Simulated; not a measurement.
Steps from a short run of molecular dynamics on a 2×2×1 supercell (16 atoms) of Al2SbP (ordering on wurtzite), relaxed with r2SCAN; forces from r2SCAN in a PAW code, 3×3×2 mesh, Fermi-Dirac smearing of 0.026 eV, a Nosé-Hoover thermostat at fixed volume, set at 300 K. Classical nuclei, no spin polarisation; a few dozen steps show the first response, not equilibrium. The structure comes from a prototype and may be hypothetical.

Cell vectors in Å:
```
 8.2081  0.0000  0.0000
-4.1041  7.1084  0.0000
 0.0000  0.0000  6.7836
```

**Question.** At 36 fs the positions in Å are
```
P    2.016   1.258  -0.042
Sb   0.030   2.383   3.362
Al   2.049   1.185   4.376
Al   0.005   2.372   0.763
P    0.010   4.664   0.027
Sb  -2.138   5.880   3.342
Al  -0.043   4.741   4.410
Al  -2.013   5.780   0.674
P    6.095   1.226  -0.041
Sb   4.122   2.330   3.403
Al   6.182   1.206   4.386
Al   4.096   2.360   0.744
P    4.129   4.814  -0.044
Sb   2.094   5.983   3.375
Al   4.097   4.718   4.389
Al   2.101   5.993   0.689
```
What are the forces, and how far does the free energy (smearing included) lie above that of step 0, with the atoms on their sites?

**Answer.** 22.8 meV an atom; forces in eV/Å:
```
P    0.351  -0.723   0.494
Sb  -0.114   0.154   0.075
Al  -0.021  -0.365   0.179
Al  -0.200  -0.303  -0.584
P    0.373   0.527  -0.183
Sb   0.788   0.412  -0.171
Al   0.319   0.325  -0.094
Al  -0.087   1.024   0.029
P    0.463  -0.066   0.476
Sb  -0.171   0.212  -0.490
Al   0.187   0.107   0.221
Al  -0.340   0.345  -0.364
P   -0.262  -0.667   0.429
Sb  -0.616  -0.629  -0.212
Al  -0.372  -0.180   0.161
Al  -0.298  -0.172   0.033
```

**Question.** At 48 fs the positions in Å are
```
P    2.034   1.226   0.016
Sb   0.038   2.388   3.365
Al   2.045   1.150   4.342
Al  -0.013   2.340   0.725
P    0.053   4.678   0.019
Sb  -2.152   5.875   3.332
Al  -0.028   4.776   4.397
Al  -2.014   5.834   0.670
P    6.117   1.233  -0.005
Sb   4.125   2.320   3.409
Al   6.209   1.225   4.378
Al   4.052   2.392   0.719
P    4.118   4.781  -0.017
Sb   2.096   5.990   3.377
Al   4.054   4.691   4.381
Al   2.087   6.007   0.688
```
What are the forces, and how far does the free energy (smearing included) lie above that of step 0, with the atoms on their sites?

**Answer.** 12.8 meV an atom; forces in eV/Å:
```
P    0.083  -0.680  -0.359
Sb  -0.011   0.402  -0.158
Al   0.040  -0.146   0.750
Al   0.007   0.033  -0.174
P   -0.057   0.457  -0.135
Sb   0.606   0.057  -0.039
Al   0.199   0.116  -0.018
Al   0.058   0.577  -0.043
P    0.100  -0.015  -0.028
Sb  -0.195   0.089  -0.637
Al   0.033  -0.014   0.568
Al   0.107   0.147  -0.002
P   -0.173  -0.258   0.096
Sb  -0.656  -0.433  -0.310
Al   0.001  -0.013   0.413
Al  -0.139  -0.320   0.077
```

**Question.** At 54 fs the positions in Å are
```
P    2.045   1.198   0.042
Sb   0.042   2.393   3.366
Al   2.043   1.128   4.337
Al  -0.024   2.322   0.700
P    0.075   4.693   0.013
Sb  -2.156   5.872   3.327
Al  -0.015   4.797   4.390
Al  -2.013   5.874   0.667
P    6.131   1.237   0.015
Sb   4.125   2.316   3.410
Al   6.224   1.235   4.384
Al   4.030   2.412   0.705
P    4.109   4.758  -0.001
Sb   2.095   5.992   3.376
Al   4.030   4.677   4.385
Al   2.077   6.008   0.689
```
What are the forces, and how far does the free energy (smearing included) lie above that of step 0, with the atoms on their sites?

**Answer.** 11.7 meV an atom; forces in eV/Å:
```
P   -0.089  -0.470  -0.647
Sb   0.077   0.479  -0.243
Al   0.065   0.020   0.831
Al   0.194   0.234   0.060
P   -0.292   0.340  -0.107
Sb   0.474  -0.142   0.043
Al   0.089  -0.016   0.014
Al   0.096   0.197  -0.036
P   -0.140  -0.032  -0.233
Sb  -0.201  -0.003  -0.643
Al  -0.073  -0.082   0.605
Al   0.325  -0.046   0.202
P   -0.094   0.067  -0.063
Sb  -0.599  -0.270  -0.330
Al   0.194   0.073   0.451
Al  -0.027  -0.347   0.097
```

The r2SCAN dynamics run behind this (16 atoms in its input) took 4.9 min of wall time on 4 threads of Arm Neoverse V1, with a peak memory of 1.7 GiB. Command: `dft run input.yaml --threads 4 --pin off --max-ram 3686MiB --backend cpu --events-out ev --progress --plain --runs-dir out`. The host was shared with other jobs. The program was a development build.
